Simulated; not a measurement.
# Be₈CrB₂, a cell with a point defect

```yaml
crystal:
  lattice:
    - [3.47484, 0.04722, 0.01169]
    - [0.04722, 3.40387, 0.00481]
    - [0.02447, 0.01006, 7.32681]
  atoms:
    - { symbol: Be, position: [0.96887, 0.99980, 0.99349] }
    - { symbol: Be, position: [0.48907, 0.50627, 0.98139] }
    - { symbol: Be, position: [0.97029, 0.50970, 0.48670] }
    - { symbol: Be, position: [0.44356, 0.97178, 0.51475] }
    - { symbol: B, position: [0.99322, 0.52018, 0.17192] }
    - { symbol: B, position: [0.57892, 0.93666, 0.82648] }
    - { symbol: Be, position: [0.00229, 0.02795, 0.31200] }
    - { symbol: Be, position: [0.49171, 0.51327, 0.30245] }
    - { symbol: Be, position: [0.46213, 0.53987, 0.69378] }
    - { symbol: Be, position: [0.98504, 0.96469, 0.68016] }
    - { symbol: Cr, position: [0.49780, 0.97319, 0.10351] }
```

Method: r2SCAN, collinear spin; PAW, plane waves to 500 eV, 5×5×3 (shifted by 0, 0.5, 0 steps) mesh, methfessel-paxton occupations (width 0.1817 eV), atoms fixed.

No atom carries over 0.3 μB, and the net moment is 0.11 μB a cell; the state need not be the lowest.

(1) Which atom feels the largest force, and which way?

(2) What is the formation energy?

(3) Give the Bader charges.

(4) What happens at the Fermi level?

(5) What does the stress say?

Origin: a cell with a point defect, so it need not be a known compound. Caveats: the k mesh is coarse if the cell is a metal; atoms or cell far from equilibrium; wide smearing.

Results:

(1) The largest is on Cr11: 9.75 eV/Å, components (-2.37, 3.44, 8.81). It makes 126° with the line to a nearest neighbour, Be1 at 1.82 Å.

(2) 0.51 eV an atom against the elements' usual phases (free molecules for gases, crystals otherwise, with no correction for O₂ or N₂), so at this geometry it isn't bound against them. Relaxing would lower it.

(3) Bader charges in e: Be +0.68 to +1.57, Cr -1.50, B -3.61 to -3.40. In the mean Be gives up most and B takes most. There is one density maximum away from the nuclei.

(4) It is a metal, with about 3.7 states/eV a cell as the mean within 0.25 eV of the Fermi level.

(5) The pressure is 17.7 GPa (compression positive), so with the atoms held at these fractions the cell would first expand; the forces are large, so a full relaxation may end otherwise. The principal stresses 11.5, 16.5, 25.2 GPa differ, so its shape would change too.

Time and hardware: the run behind this (11 atoms in its input) took 6 min (wall time) on 2 threads (processor not recorded). The program was a development build.
